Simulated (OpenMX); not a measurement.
Wanted: the native input for an OpenMX 3.8.5 run.

* Task: band structure
* Functional: PBE
* Potentials or basis: OpenMX 2013 PBE set, Pt7.0-s3p2d2f1, F6.0-s2p2d1, grid cutoff 400 Ry
* k mesh: 7 × 7 × 5
* Occupations: fermi-dirac, width 0.05 eV
* Spin: no spin polarisation
* Mixing scheme: rmm-diisk
* SCF threshold: 1e-08 Ha
* Solver: band
* Max SCF cycles: 100

The system is PtF2.

```
Pt F
1.0
     2.64584   -1.62195    0.00000
     2.64584    1.62195    0.00000
    -0.00260    0.00000    3.73119
Pt F
1 2
Direct
  0.00000 0.00000 0.00000
  0.68790 0.68790 0.28890
  0.31210 0.31210 0.71110
```

The cell comes from a database or a generator and needn't be the stable form of this composition.

These files were run (other wordings do the same):

PtF2.dat

```
System.CurrrentDirectory             ./
System.Name                          PtF2
DATA.PATH                            ./DFT_DATA13
level.of.stdout                      1
level.of.fileout                     0
Species.Number                       2
<Definition.of.Atomic.Species
  Pt  Pt7.0-s3p2d2f1         Pt_PBE13
  F   F6.0-s2p2d1            F_PBE13
Definition.of.Atomic.Species>

Atoms.Number                         3
Atoms.SpeciesAndCoordinates.Unit     FRAC
<Atoms.SpeciesAndCoordinates
    1  Pt    0.0000000000    0.0000000000    0.0000000000   8.000  8.000
    2  F     0.6879000000    0.6879000000    0.2889000000   3.500  3.500
    3  F     0.3121000000    0.3121000000    0.7111000000   3.500  3.500
Atoms.SpeciesAndCoordinates>

Atoms.UnitVectors.Unit               Ang
<Atoms.UnitVectors
     2.6458407320   -1.6219529945    0.0000000000
     2.6458407320    1.6219529945    0.0000000000
    -0.0026048625    0.0000000000    3.7311902624
Atoms.UnitVectors>

scf.XcType                           GGA-PBE
scf.SpinPolarization                 off
scf.ElectronicTemperature            580.226
scf.energycutoff                     400.0
scf.maxIter                          100
scf.EigenvalueSolver                 band
scf.Kgrid                            7 7 5
scf.Mixing.Type                      rmm-diisk
scf.Init.Mixing.Weight               0.05
scf.Min.Mixing.Weight                0.001
scf.Max.Mixing.Weight                0.3
scf.Mixing.History                   25
scf.Mixing.StartPulay                8
scf.criterion                        1.0e-8
scf.stress.tensor                    on
MD.Type                              nomd
Band.dispersion                      on
Band.Nkpath                          12
<Band.kpath
   15   0.000000  0.000000  0.000000    0.499957  0.499957 -0.913403  G Y
   10   0.499957  0.499957 -0.913403    0.084902  0.084902 -1.325906  Y F
   14   0.084902  0.084902 -1.325906    0.500000  0.500000 -0.500000  F L
    5   0.500000  0.500000 -0.500000    0.656145  0.343855 -0.500000  L I
   11   0.343855 -0.343855  0.500000    0.000000  0.000000  0.500000  I1 Z
   17   0.000000  0.000000  0.500000    0.915012  0.915012  0.499099  Z H
    4   0.915012  0.915012  0.499099    0.915098  0.915098  0.325906  H F1
   10   0.084988 -0.915012 -0.499099    0.500043 -0.499957 -0.086597  H1 Y1
    4   0.500043 -0.499957 -0.086597    0.500000 -0.500000  0.000000  Y1 X
   15   0.500000 -0.500000  0.000000    0.000000  0.000000  0.000000  X G
   11   0.000000  0.000000  0.000000    0.500000  0.000000 -0.500000  G N
    9   0.500000  0.000000  0.000000    0.000000  0.000000  0.000000  M G
Band.kpath>
```

Potentials or basis: OpenMX 2013 PBE set, Pt7.0-s3p2d2f1, F6.0-s2p2d1, grid cutoff 400 Ry.

The run is started by

```sh
$ openmx PtF2.dat -nt 1 > PtF2.std
```

Results of the run:

| Property | Result |
| --- | --- |
| Pressure | 48.9 GPa |
| Largest force | 1.330 eV/Å |
| Band gap along the path | none (metal or under the smearing width) |
| Mulliken charges | Pt +0.60; F -0.30 e |

Caveat: Mulliken charges move with the basis; spin-orbit coupling is left out, which moves the levels of the heavy elements; the basis of atomic orbitals isn't converged, which shifts pressures, moduli and gaps; forces of over 1 eV/Å show positions far from the minimum, so gaps and moduli don't describe the material at rest.

Wall time 110 s on 1 thread of Arm Neoverse V2, on a shared host, peak memory 0.87 GiB.
